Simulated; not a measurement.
A trial structure of Sn3S5 was built thus: species swapped into a database cell of Ti3Al5 (Pmmm, No. 47), with Sn on the Ti sites and S on the Al sites. Its size is a rough estimate.

```yaml
crystal:
  lattice:
    - [4.63096, 0.00000, 0.00000]
    - [0.00000, 4.76502, 0.00000]
    - [0.00000, 0.00000, 9.59582]
  atoms:
    - { symbol: Sn, position: [0.00000, 0.50000, 0.76507] }
    - { symbol: Sn, position: [0.00000, 0.50000, 0.23493] }
    - { symbol: Sn, position: [0.50000, 0.50000, 0.50000] }
    - { symbol: S, position: [0.00000, 0.00000, 0.50000] }
    - { symbol: S, position: [0.00000, 0.00000, 0.00000] }
    - { symbol: S, position: [0.50000, 0.50000, 0.00000] }
    - { symbol: S, position: [0.50000, 0.00000, 0.74223] }
    - { symbol: S, position: [0.50000, 0.00000, 0.25777] }
```

The calculation used DFT PBE, scalar-relativistic, plane waves, PAW. Cutoff 420 eV, Gaussian smearing, Γ-centred meshes. Cell and atoms relax first on a coarse mesh, the cell is then made exact in the group found at 0.06 to 0.08 Å, and last on a converged mesh; the steps can't lower the symmetry of their start. No spin polarisation.

A guess keeps its type if space group and coordination stay and the shape of the cell changes little (axis ratios within about 15 %, angles within 6°); the volume may change.

Question: Does this structure survive the relaxation?

Answer: It doesn't keep its type. The symmetry stays Pmmm (No. 47). The volume per atom shrinks by 11.4 %, from 26.5 to 23.5 Å³. The shortest distance goes from 3.23 Å (Sn–S) to 2.64 Å (Sn–S and S–S). Counting neighbours within 15 % of an atom's shortest distance, the start has S 12, Sn 12 and the end S 4, Sn 4/8. In detail, at the end around Sn on a site of symmetry mm2 lie 4 S at 2.83 Å and 4 S at 3.15–3.19 Å; Sn on a site of symmetry mmm is surrounded by 4 S at 2.64 Å; S on a site of symmetry mmm has 4 Sn at 2.64 Å; 3 more sites not described.

```yaml
crystal:
  lattice:
    - [3.65957, 0.00000, 0.00000]
    - [0.00000, 3.81022, 0.00000]
    - [0.00000, 0.00000, 13.45847]
  atoms:
    - { symbol: Sn, position: [0.50000, 0.00000, 0.80972] }
    - { symbol: Sn, position: [0.50000, 0.00000, 0.19028] }
    - { symbol: Sn, position: [0.50000, 0.50000, 0.50000] }
    - { symbol: S, position: [0.00000, 0.00000, 0.50000] }
    - { symbol: S, position: [0.00000, 0.00000, 0.00000] }
    - { symbol: S, position: [0.50000, 0.50000, 0.00000] }
    - { symbol: S, position: [0.00000, 0.50000, 0.73364] }
    - { symbol: S, position: [0.00000, 0.50000, 0.26636] }
```

The zero of energy is the elements' standard structures at the same level; no fitted shifts are applied. The references include grey tin.

Question: At what energy does it end?

Answer: −0.04 eV/atom.

The last run used an 8×8×4 mesh (in the run's order of axes) for its 8-atom cell and Gaussian smearing of 0.10 eV. The k mesh leaves some 4 meV/atom of noise in the energy of each metallic cell. Weakly bound directions are ill-defined at this level, which has no dispersion term. The reference form of S is held partly by dispersion forces, which this level lacks. A structure relaxed within its symmetry needn't be a true minimum. Another cell of the same search, in P1, lies 93 meV/atom lower, so this cell isn't the stable form at this level.

In counts of neighbours, a slash parts the counts of unlike sites.

Run times: 3 of the runs behind this (PBE cell relaxation; inputs of 8 atoms) took 2.3 to 3.4 min of wall time each, on 1 to 4 threads of Intel Xeon Platinum 8259CL (Skylake/Cascade Lake). Launch command of the longest: `dft run input.yaml --threads 1 --pin off --max-ram 2560MiB --backend cpu --events-out ev --progress --plain --runs-dir out`. The hosts were shared, and the program was a development build.
